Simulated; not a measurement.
The elements of this relaxed trial crystal are hidden behind letters.

```
lattice vectors (Å)
   3.1685    0.0000    0.0000
   0.0000    3.1685    0.0000
   0.0000    0.0000    4.4628
fractional positions
X 0.0000 0.0000 0.0000
Z 0.5000 0.5000 0.5000
Q 0.5000 0.0000 0.7617
Q 0.0000 0.5000 0.2383
```

Theory: DFT PBE, scalar-relativistic, plane waves, PAW. Cutoff 420 eV, Γ-centred 8×8×6 mesh (4-atom cell), Gaussian smearing of 0.02 eV, no spin polarisation.

- Space group: P-4m2 (No. 115)
- Conventional cell: a = 3.168 Å, c = 4.463 Å
- Volume per atom: 11.20 Å³
- Density: 4.62 g/cm³
- Energy over the elements: −0.890 eV/atom
- Gap on the 8×8×6 mesh of the 4-atom cell: 2.64 eV

Energies are uncorrected and count from the elements' standard states at the same level.

Problem. X is a p-block element of period 3, Z is a p-block element of period 4 and Q is a p-block element of period 2. Which elements are they?

Solution. X = Al, Z = Ga, Q = N, so the formula is AlGaN2. Density times volume gives a mean mass of 4.62 × 11.20/1.6605 = 31.2 u per atom, and this set has 31.2 u. Al has 4 N at 1.91 Å; around Ga lie 4 N at 1.97 Å; N has 2 Al at 1.91 Å and 2 Ga at 1.97 Å. Other sets within the hints have nearly the same mass, so mass alone doesn't settle it; this one was computed.

Kohn–Sham gaps at this level usually fall short of measured ones. A structure relaxed within its symmetry needn't be a true minimum. Another cell of the same search, in Pna2_1, lies 13 meV/atom lower, so this cell isn't the stable form at this level.

Time and hardware: 3 of the runs behind this (PBE cell relaxation; inputs of 4 to 16 atoms) took 9.1 s to 5.3 min of wall time each, on one thread of Intel Xeon at 2.5 GHz (Skylake/Cascade Lake). Launch command: `dft run input.yaml --threads 1 --pin off --max-ram 2560MiB --backend cpu --events-out ev --progress --plain --runs-dir out`. The hosts were shared, and the program was a development build.
